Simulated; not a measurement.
**Trial structures of ScAl₃N₄: starts and ends**

Computed with an electronic-structure code, DFT PBE, scalar-relativistic, plane waves, PAW. Settings: cutoff 420 eV, Γ-centred meshes spaced at most about 0.3 Å⁻¹ (2π included), Gaussian smearing. No spin polarisation in the final relaxations.

Each guess was relaxed in cell and atoms at zero pressure, within the symmetry of its start. All energies are static (0 K, no zero-point motion). Coordination counts N atoms around Al and Sc (those within 1.25 times the shortest such distance or 1.15 times the sum of covalent radii). For orderings, «n of Z unlike» gives the unlike atoms among the Z nearest shared sites at the start, averaged over those sites.

```tsv
guess	made from	start group	V start (Å³/atom)	end group	V end (Å³/atom)	coordination at the end	gap on mesh (eV)	E over the lowest end (meV/atom)
1	Sc/Al on wurtzite sites, 3.0 of 12 unlike	P3m1	13.3	P3m1	11.6	Sc 4, Al 4	3.05	0
2	Sc/Al on zinc blende sites, 6.0 of 12 unlike	I-42m	13.3	I-42m	11.6	Sc 4, Al 4	2.90	21
3	Sc/Al on rock salt sites, 6.0 of 12 unlike	I4/mmm	13.3	I4/mmm	9.3	Sc 6, Al 6	1.96	114
4	Sc/Al on rock salt sites, 4.0 of 12 unlike	P4/mmm	13.3	?	?	?	?	?
```

Guess 4 as it starts:

```yaml
crystal:
  lattice:
    - [3.35122, 0.00000, 0.00000]
    - [0.00000, 3.35122, 0.00000]
    - [0.00000, 0.00000, 9.47868]
  atoms:
    - { symbol: Sc, position: [0.50000, 0.50000, 0.00000] }
    - { symbol: Al, position: [0.00000, 0.00000, 0.75000] }
    - { symbol: Al, position: [0.00000, 0.00000, 0.25000] }
    - { symbol: Al, position: [0.50000, 0.50000, 0.50000] }
    - { symbol: N, position: [0.00000, 0.00000, 0.00000] }
    - { symbol: N, position: [0.50000, 0.50000, 0.25000] }
    - { symbol: N, position: [0.00000, 0.00000, 0.50000] }
    - { symbol: N, position: [0.50000, 0.50000, 0.75000] }
```

Problem. Fill in the missing row: what does this guess relax into, and where does it rank?

Solution. It ends in Sc and Al ordered on rock salt sites, space group P4/mmm (No. 123), with a = 2.995 Å, c = 8.329 Å, 9.3 Å³/atom and a gap of 0.74 eV. It lies 98 meV/atom over the lowest end, above guess 2 and below guess 3. Counting N atoms around Al and Sc, this end has Sc 6, Al 6 and the lowest (guess 1) has Sc 4, Al 4.

Space group P4/mmm (No. 123). a = 2.995 Å, b = 2.995 Å, c = 8.329 Å, α = 90.00°, β = 90.00°, γ = 90.00°
```tsv
atom	site	symmetry	x	y	z
Sc	1c	4/mmm	0.5000	0.5000	0.0000
Al	2g	4mm	0.0000	0.0000	0.7389
Al	1d	4/mmm	0.5000	0.5000	0.5000
N	1a	4/mmm	0.0000	0.0000	0.0000
N	2h	4mm	0.5000	0.5000	0.2640
N	1b	4/mmm	0.0000	0.0000	0.5000
```

The zero of energy is the elements' standard structures at the same level (N₂ as a molecule); no fitted shifts are applied.

Problem. Is the lowest end bound against the elements?

Solution. Yes: its formation energy is −1.367 eV/atom. It lies below the elements, which doesn't yet make it stable against other compounds or structures.

Kohn–Sham gaps at this level usually fall short of measured ones. Cells relaxed within their symmetry can be saddle points. A lower structure may well exist outside this small set. Some candidate types were left out of the draw beforehand, so a known form may be missing.

Timing: 4 of the runs behind this (PBE cell relaxation; inputs of 8 atoms) took 33 to 68 s of wall time each, on one thread of Arm Neoverse V1. Launch command: `dft run input.yaml --threads 1 --pin off --max-ram 2560MiB --backend cpu --events-out ev --progress --plain --runs-dir out`. The hosts were shared, so the times are rough. The program was a development build.
